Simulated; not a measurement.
# Cobalt, hcp under PBE: testing the plane-wave cutoff

How high must the plane-wave cutoff be for energy and pressure to settle? The geometry was relaxed under PBE beforehand and stays fixed; 9 values are run, from 150 to 800 eV. Wanted are the values from which on the energy stays within 10 and 1 meV/atom, and the pressure within 0.5 GPa, of the last run. Within the series other settings stay, but some runs also write fields, which adds to their time. Spin polarisation is left out.

Program: an electronic-structure code. Level of theory: DFT PBE, plane waves with PAW, scalar-relativistic. These are calculated values, not measurements.

**1. Starting point**

Symmetry: P6_3/mmc, No. 194, hexagonal system. The conventional cell has a = 2.458 Å, b = 2.458 Å, c = 3.961 Å, α = 90.00°, β = 90.00°, γ = 120.00°. Co (site symmetry -6m2) is surrounded by 12 Co at 2.44 to 2.46 Å.

Structure file:

```
CELL_PARAMETERS angstrom
2.45839 0.00000 0.00000
-1.22920 2.12903 0.00000
0.00000 0.00000 3.96069
ATOMIC_POSITIONS crystal
Co 0.33333 0.66667 0.25000
Co 0.66667 0.33333 0.75000
```

**2. A run at the usual settings, for scale**

input.yaml reads:

```yaml
crystal:
  lattice:
    - [2.4583936733, 0.0, 0.0]
    - [-1.2291968366, 2.1290313736, 0.0]
    - [0.0, 0.0, 3.9606917934]
  atoms:
    - { symbol: Co, position: [0.3333333333, 0.6666666667, 0.25] }
    - { symbol: Co, position: [0.6666666667, 0.3333333333, 0.75] }
hamiltonian:
  xc: pbe
  pseudopotentials:
    kind: paw
    paw:
      Co: "pseudopotentials/Co.paw"
basis:
  ecutwfc: 420
  fft_grid_basis: typed
kpoints:
  mp_grid: { grid: [24, 24, 13], shift: [0, 0, 0] }
magnetization:
  spin_polarized: false
scf:
  occupations: { method: fermi_dirac, width: 0.1 }
  lower_state_search: "off"
output:
  stress: true
```

Launch:

```console
$ dft run input.yaml --threads 1 --pin off --max-ram 3584MiB --backend cpu --events-out ev --progress --plain --runs-dir out
```

**3. With a cutoff of 150 eV**

The run at 150 eV.

Changes to input.yaml since step 2:

```diff
@@ -15,6 +15,6 @@
 basis:
-  ecutwfc: 420
+  ecutwfc: 150
   fft_grid_basis: typed
 kpoints:
-  mp_grid: { grid: [24, 24, 13], shift: [0, 0, 0] }
+  mp_grid: { grid: [15, 15, 8], shift: [0, 0, 0] }
 magnetization:
```

**4. With a cutoff of 200 eV**

The run at 200 eV.

Changes to input.yaml since step 3:

```diff
@@ -15,3 +15,3 @@
 basis:
-  ecutwfc: 150
+  ecutwfc: 200
   fft_grid_basis: typed
@@ -26 +26,5 @@
   stress: true
+  write_density: true
+  write_potential: true
+  elf: true
+  volumetric_format: npy
```

**5. With a cutoff of 250 eV**

The run at 250 eV.

Changes to input.yaml since step 4:

```diff
@@ -15,3 +15,3 @@
 basis:
-  ecutwfc: 200
+  ecutwfc: 250
   fft_grid_basis: typed
@@ -26,5 +26 @@
   stress: true
-  write_density: true
-  write_potential: true
-  elf: true
-  volumetric_format: npy
```

**6. With a cutoff of 300 eV**

The run at 300 eV.

Changes to input.yaml since step 5:

```diff
@@ -15,3 +15,3 @@
 basis:
-  ecutwfc: 250
+  ecutwfc: 300
   fft_grid_basis: typed
```

**7. With a cutoff of 350 eV**

The run at 350 eV.

Changes to input.yaml since step 6:

```diff
@@ -15,3 +15,3 @@
 basis:
-  ecutwfc: 300
+  ecutwfc: 350
   fft_grid_basis: typed
```

**8. With a cutoff of 420 eV**

The run at 420 eV.

Changes to input.yaml since step 7:

```diff
@@ -15,3 +15,3 @@
 basis:
-  ecutwfc: 350
+  ecutwfc: 420
   fft_grid_basis: typed
```

**9. With a cutoff of 500 eV**

The run at 500 eV.

Changes to input.yaml since step 8:

```diff
@@ -15,3 +15,3 @@
 basis:
-  ecutwfc: 420
+  ecutwfc: 500
   fft_grid_basis: typed
```

**10. With a cutoff of 600 eV**

The run at 600 eV.

Changes to input.yaml since step 9:

```diff
@@ -15,3 +15,3 @@
 basis:
-  ecutwfc: 500
+  ecutwfc: 600
   fft_grid_basis: typed
```

**11. With a cutoff of 800 eV**

The run at 800 eV.

Changes to input.yaml since step 10:

```diff
@@ -15,3 +15,3 @@
 basis:
-  ecutwfc: 600
+  ecutwfc: 800
   fft_grid_basis: typed
```

(Steps that only read results are left out.)

Q: Predict the outcome of this session.

As calculated:

| quantity | value |
| --- | --- |
| E(σ → 0) stays within 10 meV/atom of 800 eV | from 420 eV on |
| E(σ → 0) stays within 1 meV/atom | from 600 eV on |
| pressure stays within 0.5 GPa | from 350 eV on |
| pressure at 800 eV | -0.15 GPa |
| CPU time, dearest over cheapest | 4.3 |
| run at the usual settings (mesh 24×24×13 against the series' 15×15×8, 420 eV) | +4.8 meV/atom from 800 eV, -0.06 GPa |

**Reading.** At 150 eV the energy differs by +104480 meV/atom and the pressure by +253.0 GPa. The energy falls at each step up in cutoff, as the variational principle asks. Total energies within 1 meV/atom need 600 eV; differences between like structures often settle sooner. The cell taken over is 6 % smaller than the measured one (11.07 Å³/atom, COD).

Real Co is ferromagnetic; without spin these runs don't describe its ground state.
